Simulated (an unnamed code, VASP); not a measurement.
One calculation of ZnS, two programs

```
Zn S
1.0
     3.86988    0.00000    0.00000
    -1.93494    3.35142    0.00000
     0.00000    0.00000   28.00000
Zn S
1 1
Cartesian
  0.0000 2.2343 14.0009
  1.9349 1.1171 13.9991
```

The cell was built by a generator and needn't be a form met in nature.

Alike in both runs: functional PBE; dispersion D3(BJ); k mesh 9 × 9 × 1; occupations gaussian, width 0.02 eV; no spin polarisation.

The unnamed code relaxed the structure, and its values are those at the end. VASP's run is a single point on that final structure, the one shown.

|  | VASP | unnamed code |
| --- | --- | --- |
| version | VASP 6.6.1 | unnamed code |
| potentials or method | VASP PAW PBE potentials, release 64 (Zn, S) | scalar-relativistic, plane waves, PAW |
| plane-wave cutoff (eV) | 520 | 420 |
| valence electrons in the cell | 18 | 18 |

```csv
,VASP,unnamed code,unnamed code less VASP
gap on the k mesh at the Fermi level (eV),2.60,2.60,-0.004
least direct gap on the mesh (eV),2.60,2.60,-0.004
```

Expect the measured gap to be larger: semilocal functionals such as PBE lack the derivative discontinuity.
